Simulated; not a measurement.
Relaxing an invented MoCl structure

Method: DFT PBE, scalar-relativistic, plane waves, PAW. Cutoff 420 eV, Gaussian smearing, Γ-centred meshes. Cell and atoms relax first on a coarse mesh, the cell is then made exact in the group found at 0.06 to 0.08 Å, and last on a converged mesh; the steps can't lower the symmetry of their start. Collinear spin, starting moments Mo 1.0 (×2) μB.

The guess for MoCl was proposed by analogy with related compounds (R-3m, No. 166). Its size is a guess.

```
CELL_PARAMETERS angstrom
1.65000 0.95263 9.16667
-1.65000 0.95263 9.16667
0.00000 -1.90526 9.16667
ATOMIC_POSITIONS crystal
Mo 0.87800 0.87800 0.87800
Mo 0.12200 0.12200 0.12200
Cl 0.61000 0.61000 0.61000
Cl 0.39000 0.39000 0.39000
```

The zero of energy is the elements' standard structures at the same level (Cl₂ as a molecule); no fitted shifts are applied.

Q: Where does the relaxation end?

A: The symmetry stays R-3m (No. 166). The volume per atom shrinks by 8.8 %, from 21.6 to 19.7 Å³. The shortest distance goes from 2.62 Å (Mo–Cl) to 2.46 Å (Mo–Cl). The ratio c/a of the conventional cell changes by a factor of 1.22. Conventional cell: a = 2.998 Å, c = 30.394 Å. Mo has 3 Cl at 2.46 Å and 9 Mo at 2.96–3.00 Å; Cl is surrounded by 3 Mo at 2.46 Å and 6 Cl at 3.00 Å.

```
Mo Cl
1.0
     1.49884    0.86536   10.13129
    -1.49884    0.86536   10.13129
     0.00000   -1.73071   10.13129
Mo Cl
2 2
Direct
  0.87275 0.87275 0.87275
  0.12725 0.12725 0.12725
  0.59709 0.59709 0.59709
  0.40291 0.40291 0.40291
```

Q: Give its energy and gap.

A:

| Quantity | Value |
| --- | --- |
| Formation energy | −0.19 eV/atom |
| Gap on the 12×12×12 mesh of the 4-atom cell | 0 eV (a metal) |
| Net moment per atom | 0.00 μB |
| Moment by site | all under 0.1 μB |

The last run used collinear spin and Gaussian smearing of 0.10 eV. No dispersion correction is applied, so the spacing and binding between layers, chains or molecules are poorly described. A structure relaxed within its symmetry needn't be a true minimum. Another cell of the same search, in C2/m, lies 246 meV/atom lower, so this cell isn't the stable form at this level. Site moments count only spheres around the atoms; the net moment includes the space between them.

Run times: 3 of the runs behind this (PBE cell relaxation; inputs of 4 atoms) took 49 s to 10 min of wall time each, on 1 to 4 threads of Arm Neoverse V2. Launch command of the longest: `dft run input.yaml --threads 1 --pin off --max-ram 2560MiB --backend cpu --events-out ev --progress --plain --runs-dir out`. The hosts were shared, and the program was a development build.
